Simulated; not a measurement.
input.yaml

```yaml
crystal:
  lattice:
    - [2.81293016, 0.0, 0.0]
    - [-1.40646508, 2.4360689776, 0.0]
    - [0.0, 0.0, 32.0]
  atoms:
    - { symbol: Si, position: [0.0, 0.0, 0.5] }
    - { symbol: S, position: [0.3333333333, 0.6666666667, 0.5412631271] }
    - { symbol: S, position: [0.3333333333, 0.6666666667, 0.4587368729] }
  periodic: [true, true, false]
basis:
  ecutwfc: 420
kpoints:
  mp_grid: { grid: [9, 9, 1] }
hamiltonian:
  xc: pbe
  dispersion: d3bj
scf:
  occupations: { method: gaussian, width: 0.1 }
output:
  forces: true
  stress: true
  eigenvalues: true
relax:
  adjacent_minimum: "off"
  f_tol: 0.05
  max_steps: 80
  cell: { stress_2d_tol: 0.02 }
```

It can be run as
```bash
dft run input.yaml --threads 1 --pin off --backend cpu --events-out ev --progress --plain --runs-dir out  # memory cap (--max-ram) not shown
```

The calculation used an electronic-structure code, DFT PBE+D3(BJ), scalar-relativistic, plane waves, PAW.

Abridged output (final results; tables in files aren't shown):

```
SCF 9 converged in 7 iterations: F = -2440.967150 eV  dr2 = 1.15e-13
SCF converged after 7 iterations
Free energy (F): -2440.967150 eV
Harris-Foulkes:  -2440.967150 eV  (|F-HF|=5.46e-12)
Internal energy: -2440.966071 eV  (E = F + TS)
E sigma→0 (E₀):  -2440.966611 eV
Entropy (-TS):   -0.001079 eV (-0.360 meV/atom)
Fermi energy:    -5.386503 eV
--- Per-component energies (eV) ---
  E_band       = -190.954039
  E_kinetic    = 258.307411
  E_local      = -16789.934708  (includes V_loc(G=0)·N_el)
  E_nonlocal   = 80.549258
  E_hartree    = 8247.668423
  E_xc         = -250.352976
  E_vxc        = -223.029242  (∫ρ·V_xc dr)
  E_paw        = -1713.028383  (= ΣΔE_a)
  E_vpaw       = -12.183623  (= ΣTr[D̂ρ^β])
  E_aug_tail   = 0.000009  (compensation charges beyond the density's cutoff)
  E_ewald      = 7726.596750
  E_disp       = -0.771855  (pairwise vdW)
  E_smearing   = -0.001079  (= −TS)
--- Forces (eV/Å), atoms counted from 1 ---
  atom   1  Si     0.00000000     0.00000000     0.00000000
  atom   2  S      0.00000000     0.00000000    -0.00143098
  atom   3  S      0.00000000     0.00000000     0.00143098
--- 2D stress c σ (N/m, compression-positive) ---
       -0.015244       0.000000       0.000000
        0.000000      -0.015244       0.000000
        0.000000       0.000000       0.000000
  P = ½ c Tr σ = -0.0152 N/m
--- Band table (eV; the first three rows and the last of 12) ---
  k-point 0: bands = ["-21.7523", "-19.3999", "-12.6748", "-8.1699", "-6.9937", "-6.9937", "-5.4895", "-5.4895", "-3.5082", "-1.5636", "-1.5636", "-0.8915"]
  k-point 1: bands = ["-21.5667", "-19.2412", "-12.5539", "-8.3373", "-8.0716", "-7.3300", "-6.4255", "-5.7031", "-2.9666", "-1.8245", "-1.0762", "-0.5135"]
  k-point 2: bands = ["-21.0297", "-18.7911", "-12.3789", "-10.3543", "-8.5889", "-7.9952", "-7.3932", "-6.1733", "-3.6484", "-1.9873", "-0.2785", "-0.1370"]
  k-point 11: bands = ["-18.8920", "-17.2188", "-14.3568", "-12.2270", "-10.9790", "-9.9598", "-9.5549", "-6.1968", "-4.1789", "-3.3037", "0.6388", "2.1036"]
--- Relaxed structure (7 steps of the walk, 7 accepted, 2 SCFs on fresh bases) ---
  F+E_penalty+E_count = -2440.96715023 eV   max|allowed force component| = 1.431e-3 eV/Å   (the final SCF, on the basis selected at the relaxed cell)
  cell:  # Å, volume = 286.7133 Å³
    - [3.21650017, 0.0, 0.0]
    - [-1.60825008, 2.78557086, 0.0]
    - [0.0, 0.0, 32.0]
  atoms:
    - { symbol: Si, position: [0.0, 0.0, 0.5] }
    - { symbol: S, position: [0.33333333, 0.66666666, 0.54546433] }
    - { symbol: S, position: [0.33333333, 0.66666666, 0.45453566] }
```

The relaxation met its thresholds.

The k mesh is coarse.

Time and hardware: a run of the PBE+D3(BJ) cell relaxation behind this (3 atoms in its input) took 39 s of wall time on one thread (processor not recorded). The program was a development build.
